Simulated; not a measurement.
Method: DFT PBE, scalar-relativistic, plane waves, PAW. Cutoff 420 eV, Γ-centred meshes of about 0.25 Å⁻¹ or finer for metals and 0.3 Å⁻¹ for insulators (2π included), Gaussian smearing. No spin polarisation.

All energies are static (0 K, no zero-point motion).

Two forms of ZnS₇ were relaxed alike.

A.

```cif
data_structure
_symmetry_space_group_name_H-M 'P2'
_symmetry_Int_Tables_number 3
_cell_length_a 4.5082
_cell_length_b 5.4212
_cell_length_c 11.5064
_cell_angle_alpha 90.000
_cell_angle_beta 95.876
_cell_angle_gamma 90.000
_cell_volume 279.73
loop_
_atom_site_label
_atom_site_type_symbol
_atom_site_symmetry_multiplicity
_atom_site_Wyckoff_symbol
_atom_site_fract_x
_atom_site_fract_y
_atom_site_fract_z
_atom_site_occupancy
Zn1 Zn 1 a 0.00000 0.77420 0.00000 1
S1 S 2 e 0.88341 0.54448 0.26462 1
S2 S 2 e 0.19678 0.71148 0.38046 1
S3 S 2 e 0.70377 0.79791 0.13913 1
S4 S 1 b 0.00000 0.93007 0.50000 1
```

B.

```cif
data_structure
_symmetry_space_group_name_H-M 'R3m:H'
_symmetry_Int_Tables_number 160
_cell_length_a 9.1495
_cell_length_b 9.1495
_cell_length_c 8.7994
_cell_angle_alpha 90.000
_cell_angle_beta 90.000
_cell_angle_gamma 120.000
_cell_volume 637.94
loop_
_atom_site_label
_atom_site_type_symbol
_atom_site_symmetry_multiplicity
_atom_site_Wyckoff_symbol
_atom_site_fract_x
_atom_site_fract_y
_atom_site_fract_z
_atom_site_occupancy
Zn1 Zn 3 a 0.00000 0.00000 0.72622 1
S1 S 9 b 0.21529 0.43058 0.60728 1
S2 S 9 b 0.79175 0.20825 0.37097 1
S3 S 3 a 0.00000 0.00000 0.48404 1
```

Question: Which form is favoured at zero pressure, and by what margin per atom?

Answer: A is lower, by 182 meV/atom. A has space group P2 (No. 3), 35.0 Å³/atom and a gap of 1.82 eV on its mesh; B has space group R3m (No. 160), 26.6 Å³/atom and a gap of 0.69 eV. Counting S atoms around Zn (those within 1.25 times the shortest such distance or 1.15 times the sum of covalent radii; a plus sign parts nearer from farther groups), A has Zn 2 and B has Zn 1+3. A and B both hold S–S units of three or more atoms. Both come from trial cells of a structure search.

No dispersion correction is applied, so the spacing and binding between layers, chains or molecules are poorly described (P2, R3m), and this can change margins and order among such cells. Kohn–Sham gaps at this level usually fall short of measured ones. A has imaginary phonons (to 51i cm⁻¹), so it is a saddle point at this level. Other cells relaxed within their symmetry can be saddle points.

Wall times, where recorded: PBE cell relaxation (2 runs, 8 atoms), 94 s to 1.9 min each on one thread; PBE phonon run, 13 min on 3 threads. They ran on Arm Neoverse V2. Launch command of the longest: `dft run input.yaml --threads 3 --pin off --max-ram 7680MiB --backend cpu --events-out ev --progress --plain --runs-dir out`. The times give a sense of scale, and aren't a controlled comparison. The hosts were shared, so the times are rough. The program was a development build.
